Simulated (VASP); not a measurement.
# CoSi: convergence, self-consistent run

CoSi, Pm-3m (no. 221), 2 atoms in the cell. PBE, DFT+U; PAW potentials Co, Si (PBE set). VASP 6.6.1.

Wanted: energy within 1 meV/atom; moment within 0.1 μB.

What the run is for: comparing ways to reach the ground state.

POSCAR:
```
CoSi
1.0
    2.7813340000      0.0000000000      0.0000000000
    0.0000000000      2.7813340000      0.0000000000
    0.0000000000      0.0000000000      2.7813340000
Co Si
1 1
Direct
    0.0000000000      0.0000000000      0.0000000000
    0.5000000000      0.5000000000      0.5000000000
```

## Way to the ground state

| Way to the ground state | Energy less reference (meV/atom) | Moment (μB) | Time (s) |
|---|---|---|---|
| plain run (ALGO Normal) | 0.0 | 1.02 | 12 |
| PBE+U orbitals, then all bands at once (ALGO All, ISEARCH 1) (time of both runs) | 0.0 | 1.02 | 15 |
| PBE+U orbitals, then ALGO Normal (time of both runs) | 0.0 | 1.02 | 15 |
| ALGO Fast | 0.0 | 1.02 | 14 |
| all bands at once from scratch | 0.0 | 1.02 | 28 |
| PBE+U orbitals, then damped steps (TIME 0.2) (time of both runs) | 0.0 | 1.02 | 19 |
| PBE+U orbitals, then damped steps (TIME 0.5) (time of both runs) | 0.0 | 1.02 | 20 |
| linear mixing | 0.0 | 1.02 | 18 |
| slow linear mixing | 0.0 | 1.02 | 21 |
| more empty bands | 0.0 | 1.02 | 21 |
| mixer blind to the d or f shells (LMAXMIX 2) | 0.0 | 1.02 | 11 |

Chosen: plain run (ALGO Normal); no other choice that stays within half of the tolerance saves 30 % of the time.

## The input

INCAR:
```
  GGA = PE
  ISPIN = 2
  MAGMOM = 2 0
  LORBIT = 11
  LDAU = T
  LDAUTYPE = 2
  LDAUL = 2 -1
  LDAUU = 8 0
  LDAUJ = 0 0
  ISMEAR = 0
  SIGMA = 0.03
  LWAVE = F
  LCHARG = F
  ISIF = 2
  NELM = 100
  ALGO = Normal
  PREC = Accurate
  LASPH = T
  LREAL = F
  EDIFF = 1E-6
  GGA_COMPAT = F
  ENCUT = 400
  EFERMI = MIDGAP
  LMAXMIX = 4
```

KPOINTS:
```
k-points
0
Gamma
  6 6 6
```

Commands:
```
cat potpaw_PBE.64/Co/POTCAR potpaw_PBE.64/Si/POTCAR > POTCAR
mpirun -np 1 vasp_std > vasp.out
```

The chosen input took VASP 6.6.1 12 s on 1 core (Intel Xeon Platinum 8175M @ 2.50GHz (Skylake/Cascade Lake)), a shared host.
